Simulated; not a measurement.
# SnO: from a guess to a relaxed structure, part 2 of 2

Where does this trial cell of SnO go when cell and atoms are let free?

DFT PBE, scalar-relativistic, plane waves, PAW. The steps go on from the part before.

## 4. Relaxation on the finer mesh

The end of the coarse run is made exact in the group found at a tolerance of 0.06 Å and reduced to its primitive cell.

input.yaml

```yaml
crystal:
  lattice:
    - [0.0, 2.7378644428, 2.7378644428]
    - [2.7378644428, 0.0, 2.7378644428]
    - [2.7378644428, 2.7378644428, 0.0]
  atoms:
    - { symbol: Sn, position: [0.25, 0.25, 0.25] }
    - { symbol: O, position: [0.0, 0.0, 0.0] }
basis:
  ecutwfc: 420
kpoints:
  mp_grid: { grid: [18, 18, 18] }
hamiltonian:
  xc: pbe
scf:
  occupations: { method: gaussian, width: 0.1 }
output:
  forces: true
  stress: true
  eigenvalues: true
  write_density: true
  write_potential: true
  elf: true
  volumetric_format: npy
relax:
  adjacent_minimum: "off"
  f_tol: 0.01
  max_steps: 80
  cell: { stress_tol: 0.05 }
```

On the command line:

```bash
$ dft run input.yaml --threads 1 --pin off --max-ram 2048MiB --backend cpu --events-out ev --progress --plain --runs-dir out
```

The log of the run:

```text
Warning: RAYON_NUM_THREADS=1 ignored (pool sized by the plan → 1); use --threads N
Engine: dft, aarch64-unknown-linux-gnu
Pseudopotentials: kind: paw
Pseudopotential: Sn, paw, valence charge 14, recommended cutoff 420 eV (normal), Sn.paw
Pseudopotential: O, paw, valence charge 6, recommended cutoff 420 eV (normal), O.paw
Functional definition: PBE
  parameter kappa = 0.804
  parameter beta = 0.06672455060314922
  exchange = pbe_x(kappa = kappa, mu = beta*pi^2/3)
  correlation = pbe_c(beta = beta)
Crystal: 2 atoms, lattice volume = 41.046 Å³
Basis set: ecut = 420 eV, 821 PW (Γ), exchange–correlation on 54×54×54 points (8 copies of the dense FFT grid, shifted against one another)
Bands: 14, of which v1, the nominal top of the filled ones, is band 10 counted from 1 (9 counted from 0)
Symmetry: 24 space group operations
Space group: F-43m (ITA 216), of the structure as read, at distance tolerance 3.4e-5 Å
k-points: 195 of 5832 (time reversal used)
Non-local potential: Sn, projectors of the file, l = 0: 2, l = 1: 2, l = 2: 2, l = 3: 2
Non-local potential: O, projectors of the file, l = 0: 2, l = 1: 2, l = 2: 1
PAW form: soft (Blöchl's): semilocal exchange-correlation on the pseudo side does not see the compensation charge
PAW one-centre angular grid: Sn, 590 points (default); XC on 64 Gauss nodes
PAW one-centre angular grid: O, 110 points (default); XC on 64 Gauss nodes
Initial density: superposition of atomic densities (neutral atoms: chi_scale 0, normalization atom), corrected by the library's trained network
Initial wavefunctions: pseudopotential atomic-orbital guess
Functional: x = pbe(κ = 0.804, μ = 0.2195149727645171), c = pbe(β = 0.06672455060314922)
SCF iter   1: F=—  HF=-6590.787373 eV  |F-HF|=—  |Δ(HF+E_count)|=         —  Δρ=6.03e-3  dr2=1.66e-2  ethr=1.77e-3  ⟨swp⟩=5.1  Hψ=15036  notcnv=0
preconditioner: auto → Kerker (q_TF=auto, 2.420 Å⁻¹)  [metal: Δε(μ)=0.029 eV  Ē_g=18.877 eV  σ=0.100 eV  W_gap=0.16  n_scr=14 (ndim 8)  ℏωp=25.9 eV  f_vac=0.032  D(μ)=0.49/eV (n_scr^D=0)]
SCF iter   2: F=—  HF=-6590.784620 eV  |F-HF|=—  |Δ(HF+E_count)|=   2.75e-3  Δρ=3.21e-3  dr2=2.64e-3  ethr=8.32e-5  ⟨swp⟩=2.4  Hψ=5172  notcnv=0
SCF iter   3: F=—  HF=-6590.784267 eV  |F-HF|=—  |Δ(HF+E_count)|=   3.53e-4  Δρ=9.96e-4  dr2=3.20e-4  ethr=1.32e-5  ⟨swp⟩=1.9  Hψ=3178  notcnv=0
SCF iter   4: F=—  HF=-6590.784420 eV  |F-HF|=—  |Δ(HF+E_count)|=   1.53e-4  Δρ=3.15e-4  dr2=5.48e-5  ethr=1.60e-6  ⟨swp⟩=2.0  Hψ=3562  notcnv=0
SCF iter   5: F=—  HF=-6590.784431 eV  |F-HF|=—  |Δ(HF+E_count)|=   1.05e-5  Δρ=1.16e-4  dr2=6.77e-6  ethr=2.74e-7  ⟨swp⟩=2.2  Hψ=4705  notcnv=0
SCF iter   6: F=—  HF=-6590.784432 eV  |F-HF|=—  |Δ(HF+E_count)|=   1.51e-6  Δρ=9.16e-5  dr2=3.32e-6  ethr=3.39e-8  ⟨swp⟩=3.0  Hψ=4633  notcnv=0
SCF iter   7: F=-6590.784432 eV  HF=-6590.784432 eV  |F-HF|=2.82e-8  |Δ(HF+E_count)|=   1.05e-7  Δρ=1.37e-5  dr2=6.63e-8  ethr=5.00e-10  ⟨swp⟩=7.3  Hψ=18250  notcnv=0
SCF 1 converged in 7 iterations: F = -6590.784432 eV  dr2 = 6.63e-8
relax step   1: F+E_penalty+E_count = -6590.78443244 eV  Δ(F+E_penalty+E_count) = +0.000e0 eV  max|allowed force component| = 7.401e-16 eV/Å  Δτ_max = 0.0000 Å  P = +0.088 GPa  Ω = 41.046 Å³  (7 SCF iters, dr2 threshold 1.00e-7 eV, accepted)
Crystal: 2 atoms, lattice volume = 41.111 Å³
Initial density: handed on by an earlier stage of this run
Initial wavefunctions: those handed on with the density
iter 1 solved again at ethr=9.10e-9 eV; its pass at ethr=3.10e-3 eV (dr2=1.82e-6 eV) is discarded
SCF iter   1: F=—  HF=-6590.784308 eV  |F-HF|=—  |Δ(HF+E_count)|=         —  Δρ=5.15e-5  dr2=7.78e-7  ethr=9.10e-9  ⟨swp⟩=2.9  Hψ=17975  notcnv=0
preconditioner: auto → Kerker (q_TF=auto, 2.420 Å⁻¹)  [metal: Δε(μ)=0.013 eV  Ē_g=18.892 eV  σ=0.100 eV  W_gap=0.07  n_scr=14 (ndim 8)  ℏωp=25.9 eV  f_vac=0.033  D(μ)=0.43/eV (n_scr^D=0)]
SCF iter   2: F=—  HF=-6590.784314 eV  |F-HF|=—  |Δ(HF+E_count)|=   6.09e-6  Δρ=2.79e-5  dr2=4.16e-7  ethr=3.89e-9  ⟨swp⟩=1.0  Hψ=2730  notcnv=0
SCF iter   3: F=—  HF=-6590.784314 eV  |F-HF|=—  |Δ(HF+E_count)|=   6.42e-8  Δρ=2.41e-5  dr2=1.94e-7  ethr=2.08e-9  ⟨swp⟩=1.9  Hψ=3317  notcnv=0
SCF iter   4: F=-6590.784314 eV  HF=-6590.784314 eV  |F-HF|=9.20e-9  |Δ(HF+E_count)|=   3.37e-8  Δρ=5.77e-6  dr2=1.72e-8  ethr=9.57e-11  ⟨swp⟩=6.4  Hψ=15556  notcnv=0
SCF 2 converged in 4 iterations: F = -6590.784314 eV  dr2 = 1.72e-8
relax step   2: F+E_penalty+E_count = -6590.78431374 eV  Δ(F+E_penalty+E_count) = +1.187e-4 eV  max|allowed force component| = 5.551e-16 eV/Å  Δτ_max = 0.0000 Å  P = -0.013 GPa  Ω = 41.111 Å³  energy of the carried Pulay correction = -1.340e-4 eV  (4 SCF iters, dr2 threshold 1.91e-8 eV, accepted)
Initial wavefunctions: pseudopotential atomic-orbital guess (no wavefunctions were taken with the density)
iter 1 solved again at ethr=1.10e-7 eV; its pass at ethr=3.10e-3 eV (dr2=2.21e-5 eV) is discarded
SCF iter   1: F=—  HF=-6590.784464 eV  |F-HF|=—  |Δ(HF+E_count)|=         —  Δρ=1.51e-5  dr2=3.40e-8  ethr=1.10e-7  ⟨swp⟩=2.9  Hψ=21630  notcnv=0
SCF iter   2: F=—  HF=-6590.784471 eV  |F-HF|=—  |Δ(HF+E_count)|=   6.33e-6  Δρ=7.47e-6  dr2=1.57e-8  ethr=1.70e-10  ⟨swp⟩=2.1  Hψ=4709  notcnv=0
SCF iter   3: F=—  HF=-6590.784471 eV  |F-HF|=—  |Δ(HF+E_count)|=   6.15e-9  Δρ=4.25e-6  dr2=6.35e-9  ethr=7.83e-11  ⟨swp⟩=1.1  Hψ=2797  notcnv=0
SCF iter   4: F=—  HF=-6590.784471 eV  |F-HF|=—  |Δ(HF+E_count)|=   5.17e-9  Δρ=1.24e-6  dr2=1.07e-9  ethr=3.17e-11  ⟨swp⟩=2.0  Hψ=3146  notcnv=0
SCF iter   5: F=—  HF=-6590.784471 eV  |F-HF|=—  |Δ(HF+E_count)|=   1.32e-9  Δρ=4.24e-7  dr2=6.95e-11  ethr=5.36e-12  ⟨swp⟩=3.0  Hψ=4678  notcnv=0
SCF iter   6: F=-6590.784471 eV  HF=-6590.784471 eV  |F-HF|=6.37e-12  |Δ(HF+E_count)|=  6.46e-11  Δρ=1.16e-7  dr2=3.82e-12  ethr=1.00e-12  ⟨swp⟩=6.2  Hψ=11725  notcnv=0
SCF 3 converged in 6 iterations: F = -6590.784471 eV  dr2 = 3.82e-12
relax step   3: F+E_penalty+E_count = -6590.78447059 eV  Δ(F+E_penalty+E_count) = -1.568e-4 eV  max|allowed force component| = 5.921e-16 eV/Å  Δτ_max = 0.0000 Å  P = -0.008 GPa  Ω = 41.111 Å³  stress off target by 7.81e-3 GPa  SCF on the basis re-selected at this cell (its energy is not comparable with the rows above)  (6 SCF iters)
basis re-selected at this cell: Δ(F+E_penalty+E_count) = -1.568e-4 eV, ΔP = +0.005 GPa vs the last step (what re-selecting the basis moved, of the pressure what is left beyond the Pulay correction that the steps carried, after the strain that the cell walked since its last selection, with what the two solves' SCF thresholds leave and, on support functions, any second-order correction that the steps lacked; it is no measure of the basis error at this ecutwfc). This SCF's stress stands 7.81e-3 GPa from its target on what of the cell is left free (relax.cell.stress_tol is 5.00e-2 GPa) and its largest allowed force component is 5.92e-16 eV/Å (relax.f_tol is 1.00e-2 eV/Å): within both
SCF converged after 6 iterations
Free energy (F): -6590.784471 eV
Harris-Foulkes:  -6590.784471 eV  (|F-HF|=6.37e-12)
Internal energy: -6590.782322 eV  (E = F + TS)
E sigma→0 (E₀):  -6590.783396 eV
Entropy (-TS):   -0.002148 eV (-1.074 meV/atom)
Fermi energy:    8.076458 eV
--- Per-component energies (eV) ---
  E_band       = -125.719045
  E_kinetic    = 358.136345
  E_local      = -1360.220052  (includes V_loc(G=0)·N_el)
  E_nonlocal   = 15.108044
  E_hartree    = 718.066257
  E_xc         = -456.582876
  E_vxc        = -189.994493  (∫ρ·V_xc dr)
  E_paw        = -4290.385479  (= ΣΔE_a)
  E_vpaw       = -384.883721  (= ΣTr[D̂ρ^β])
  E_aug_tail   = 0.002331  (compensation charges beyond the density's cutoff)
  E_ewald      = -1574.906891
  E_smearing   = -0.002148  (= −TS)
  E_closure    = 0.000000  (closes the sum)
  Σ components = -6590.784471   (vs F -6590.784471, Δ=0.00e0)
--- Forces (eV/Å), atoms counted from 1 ---
  atom   1  Sn     0.00000000    -0.00000000    -0.00000000
  atom   2  O     -0.00000000     0.00000000     0.00000000
  max |Σ_I F_I| component: 1.11e-16 eV/Å
--- Stress (GPa, compression-positive) ---
       -0.007805      -0.000000      -0.000000
       -0.000000      -0.007805       0.000000
       -0.000000      -0.000000      -0.007805
  P = ⅓ Tr σ = -0.0078 GPa (-0.078 kbar)
--- Band table (eV; the first three rows and the last of 195) ---
  k-point 0: bands = ["-13.5805", "-13.5805", "-13.5805", "-13.5424", "-13.5424", "-10.5494", "1.8669", "4.6504", "4.6504", "4.6504", "12.5178", "12.5178", "12.5178", "16.9550"]
  k-point 1: bands = ["-13.5837", "-13.5796", "-13.5796", "-13.5424", "-13.5424", "-10.5340", "1.8093", "4.6366", "4.6366", "4.7052", "12.3161", "12.5336", "12.5336", "17.1897"]
  k-point 2: bands = ["-13.5928", "-13.5773", "-13.5773", "-13.5423", "-13.5423", "-10.4891", "1.6518", "4.5982", "4.5982", "4.8522", "11.8402", "12.5753", "12.5753", "17.6243"]
  k-point 194: bands = ["-13.7102", "-13.5572", "-13.5541", "-13.5329", "-13.5222", "-9.8280", "0.6415", "3.1554", "3.1855", "8.1159", "9.3762", "10.8255", "12.5601", "15.8161"]
--- Relaxed structure (2 steps of the walk, 2 accepted, 1 SCFs on fresh bases) ---
  F+E_penalty+E_count = -6590.78447059 eV   max|allowed force component| = 5.921e-16 eV/Å   (the final SCF, on the basis selected at the relaxed cell)
  cell:  # Å, volume = 41.1112 Å³
    - [4.076297626316472e-34, 2.739324774222579, 2.739324774222579]
    - [2.739324774222579, -5.503001795527237e-33, 2.739324774222579]
    - [2.739324774222579, 2.739324774222579, -6.72589108342218e-33]
  atoms:
    - { symbol: Sn, position: [0.25000000000000006, 0.25000000000000006, 0.25000000000000006] }
    - { symbol: O, position: [1.969638730093325e-33, -2.0634310505739595e-33, -2.0634310505739595e-33] }
```

Wall time 33 s (1 thread of Arm Neoverse V2, shared host); peak memory 0.43 GiB.

The steps of the relaxation:

| step | energy from step 1 (eV/cell) | largest force component (eV/Å) | pressure (GPa) | volume (Å³) |
| --- | --- | --- | --- | --- |
| 1 | 0.0000 | 0.0000 | 0.09 | 41.05 |
| 2 | 0.0001 | 0.0000 | -0.01 | 41.11 |
| 3 | 0.0000 | 0.0000 | -0.01 | 41.11 |

Step 1 is the start. Step 3 repeats the geometry before it on a plane-wave basis chosen anew for that cell, so its energy need not be comparable with the rows above.

Lengths and angles in the start's conventional setting:

|  | before | after | change |
| --- | --- | --- | --- |
| a (Å) | 5.476 | 5.479 | +0.1 % |
| b (Å) | 5.476 | 5.479 | +0.1 % |
| c (Å) | 5.476 | 5.479 | +0.1 % |
| volume (Å³/atom) | 20.52 | 20.56 | +0.2 % |
| shortest distance (Å) | 2.371 | 2.372 | +0.1 % |
| space group (0.01 Å) | F-43m | F-43m | same |

Forces and stress were held to the start's 24 operations: a distortion of lower symmetry was not tested.

Axes a, b and c in the maps are those of this run's conventional cell (a, b, c = 5.479, 5.479, 5.479 Å).

Density in a lattice plane of the grid's cell (edges 5.48 and 5.48 Å, at 0.000 of the third edge), which holds O.

Ten even steps from '0' (0.03 e/Å³) to '9' (7.67 e/Å³):
```
763100000000000000000136
321000000000000000000012
000000000000000000000000
000000000000000000000000
000000000000000000000000
000000000000000000000000
000000000000000000000000
000000000012321000000000
000000000136763100000000
000000000148984100000000
000000000136763100000000
000000000012321000000000
000000000000000000000000
000000000000000000000000
000000000000000000000000
000000000000000000000000
000000000000000000000000
321000000000000000000012
763100000000000000000136
984100000000000000000148
```
Columns run along the first of these edges and rows up along the second, over one cell in 24 and 20 even steps from the bottom left corner. Atoms in the plane (fractional): O at (0.00, 0.00), O at (0.50, 0.50).

ELF in the same plane.

Values, 12 rows by 12 columns:
```
0.77 0.80 0.45 0.15 0.13 0.08 0.05 0.08 0.13 0.15 0.45 0.80
0.61 0.45 0.20 0.22 0.25 0.13 0.08 0.13 0.25 0.22 0.20 0.45
0.15 0.15 0.22 0.28 0.22 0.15 0.15 0.15 0.22 0.28 0.22 0.15
0.08 0.13 0.25 0.22 0.20 0.45 0.61 0.45 0.20 0.22 0.25 0.13
0.05 0.08 0.13 0.15 0.45 0.80 0.77 0.80 0.45 0.15 0.13 0.08
0.04 0.05 0.08 0.15 0.61 0.77 0.28 0.77 0.61 0.15 0.08 0.05
0.05 0.08 0.13 0.15 0.45 0.80 0.77 0.80 0.45 0.15 0.13 0.08
0.08 0.13 0.25 0.22 0.20 0.45 0.61 0.45 0.20 0.22 0.25 0.13
0.15 0.15 0.22 0.28 0.22 0.15 0.15 0.15 0.22 0.28 0.22 0.15
0.61 0.45 0.20 0.22 0.25 0.13 0.08 0.13 0.25 0.22 0.20 0.45
0.77 0.80 0.45 0.15 0.13 0.08 0.05 0.08 0.13 0.15 0.45 0.80
0.28 0.77 0.61 0.15 0.08 0.05 0.04 0.05 0.08 0.15 0.61 0.77
```
Columns run along the first of these edges and rows up along the second, over one cell in 12 and 12 even steps from the bottom left corner. Atoms in the plane (fractional): O at (0.00, 0.00), O at (0.50, 0.50).

Both are smooth fields of the valence electrons: close to the nuclei they are not physical.

The highest ELF values outside the cores: 0.82 in the shell around O, 0.6 Å from O.

## 5. Outcome

This closing draws on all 2 parts. Changes of volume or cell count from the first structure of part 1.

```
                                                                       quantity                                                                      value
                                         symmetry at the end (tolerance 0.05 Å)                                                space group F-43m (No. 216)
                                                              conventional cell  a = 5.479 Å, b = 5.479 Å, c = 5.479 Å, α = 90.00°, β = 90.00°, γ = 90.00°
                                                                         volume                                                              20.56 Å³/atom
energy over the elements (uncorrected; H, N, O, F and Cl as molecules), grey Sn                                                              -0.80 eV/atom
                                                                gap on the mesh                                                               none (metal)
```

**Reading.** The space group F-43m (No. 216) is kept, and the volume per atom grows by 20.6 % from the first guess. It lies below the elements, which doesn't yet make it stable: competing phases were not computed in this session. No finished test with a distortion of lower symmetry is shown, so the end may be a saddle point.
